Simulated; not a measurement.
The cell below belongs to a search over invented structures; it isn't taken from experiment.

Input and command of a plane-wave DFT calculation:

```yaml
crystal:
  lattice:
    - [-3.4815399032, -0.0104130902, 0.0526001223]
    - [0.0821130964, 0.034560524, -5.5188493863]
    - [-0.017590546, -5.9749246717, 0.0373985126]
  atoms:
    - { symbol: Si, position: [0.009821664, 0.8044845504, 0.1786258595] }
    - { symbol: Si, position: [0.4943209559, 0.1648236645, 0.352434931] }
    - { symbol: Si, position: [-0.0058150995, 0.3284727067, 0.8061748041] }
    - { symbol: Si, position: [0.5085739228, 0.6980811049, 0.642882721] }
    - { symbol: Ni, position: [0.9875613795, 0.5013284384, 0.4647173206] }
    - { symbol: Ni, position: [0.9988751187, 1.0092614904, 0.5561221443] }
    - { symbol: Pt, position: [0.5201476604, 0.5050558947, 0.0708620699] }
    - { symbol: Pt, position: [0.4865143981, 0.9884919186, 0.9281801495] }
basis:
  ecutwfc: 420
kpoints:
  mp_grid: { grid: [6, 4, 4] }
hamiltonian:
  xc: pbe
scf:
  occupations: { method: gaussian, width: 0.2 }
  lower_state_search: "off"
output:
  forces: true
  stress: true
  eigenvalues: true
relax:
  adjacent_minimum: "off"
  f_tol: 0.025
  max_steps: 60
  cell: { stress_tol: 0.25 }
```

```bash
dft run input.yaml --threads 4 --pin off --max-ram 8192MiB --backend cpu --events-out ev --progress --plain --runs-dir out
```

Processor: Intel(R) Xeon(R) Processor @ 2.70GHz, 4 threads, on a host shared with other jobs.

Task: Estimate time, memory and problem size.

Result: About 60 s, peak memory 0.64 GiB. It solves 53 bands at 52 k points (after reduction by symmetry) with about 2159 plane waves (on the last cell), in 43 SCF iterations over 6 ionic steps.
